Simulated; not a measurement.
All numbers below come from DFT PBE, scalar-relativistic, plane waves, PAW. All cells share a 420 eV cutoff and Γ-centred k meshes spaced at most about 0.3 Å⁻¹ (about 0.25 or finer for metals, 2π included). No spin polarisation.

Temperature and zero-point effects are left out.

Two relaxed structures of Tl₄Te:

A.

```
CELL_PARAMETERS angstrom
-2.20798 2.20798 9.08685
2.20798 -2.20798 9.08685
2.20798 2.20798 -9.08685
ATOMIC_POSITIONS crystal
Tl 0.75000 0.25000 0.50000
Tl 0.25000 0.75000 0.50000
Tl 0.41238 0.41238 0.00000
Tl 0.58762 0.58762 0.00000
Te 0.00000 0.00000 0.00000
```

B.

```
CELL_PARAMETERS angstrom
2.83243 1.63530 6.16524
-2.83243 1.63530 6.16524
0.00000 -3.27060 6.16524
ATOMIC_POSITIONS crystal
Tl 0.10489 0.10489 0.10489
Tl 0.89511 0.89511 0.89511
Tl 0.67388 0.67388 0.67388
Tl 0.32612 0.32612 0.32612
Te 0.50000 0.50000 0.50000
```

Task: Which would you expect to be lower, and how large is the difference?

Result: B is lower, by 114 meV/atom. A has space group I4/mmm (No. 139), 35.4 Å³/atom and no gap on its mesh; B has space group R-3m (No. 166), 34.3 Å³/atom and no gap. Counting Tl atoms around Te (those within 1.25 times the shortest such distance or 1.15 times the sum of covalent radii; the shortest distance is added where it is long for a bond), A has Te 8 from 3.5 Å and B has Te 8. The denser one is the lower, and pressure would at first widen the difference. In A, around Tl on a site of symmetry -4m2 lie 4 Tl at 3.12 Å and 4 Tl at 3.69 Å; around Tl on a site of symmetry 4mm lie 1 Tl at 3.18 Å, 4 Te at 3.51 Å and 4 Tl at 3.69 Å; around Te lie 8 Tl at 3.51 Å. In B, Tl on its first site has 3 Te at 3.46 Å and 11 Tl at 3.74–4.09 Å; Tl on its second site has 1 Te at 3.22 Å, 3 Tl at 3.28 Å, 6 Tl at 3.74–3.87 Å and 1 Tl at 4.09 Å; Te has 2 Tl at 3.22 Å and 6 Tl at 3.46 Å. Both come from invented guesses.

Spin–orbit coupling, which can matter for Te and Tl, is left out. Cells relaxed within their symmetry can be saddle points.
